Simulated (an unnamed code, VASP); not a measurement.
**Two plane-wave programs on MgTe**

```xyz
2
Lattice="0.0677 3.3008 3.3008 3.3008 0.0677 3.3008 3.3008 3.3008 0.0677" Properties=species:S:1:pos:R:3 pbc="T T T"
Mg    0.0111    0.0111    0.0111
Te    1.6562    1.6562    1.6562
```

Change from the starting cell: shear_111 strain +3.1%.

Alike in both runs: task single point; functional HSE06; k mesh 6 × 6 × 6; no spin polarisation.

|  | VASP | unnamed code |
| --- | --- | --- |
| version | VASP 6.6.1 | unnamed code |
| potentials or method | VASP PAW PBE potentials, release 64 (Mg, Te) | plane waves, PAW |
| plane-wave cutoff (eV) | 520 | 420 |
| occupations | gaussian, width 0.01 eV | fixed |
| valence electrons in the cell | 8 | 26 |

|  | VASP | unnamed code | unnamed code less VASP |
| --- | --- | --- | --- |
| gap on the k mesh at the Fermi level (eV) | 2.94 | 3.04 | +0.103 |
| pressure (GPa) | -1.3 | -1.1 | +0.17 |
| largest component of the traceless stress (GPa) | 0.40 | 0.40 | 0.000 |

The two sets of potentials don't hold the same shells in valence. The unnamed code warned: «stress_exchange_threshold_loose».

Caveats: the PAW data sets were made with another functional, which shifts forces and pressure a little (VASP); spin-orbit coupling is left out, which moves the levels of the heavy elements.
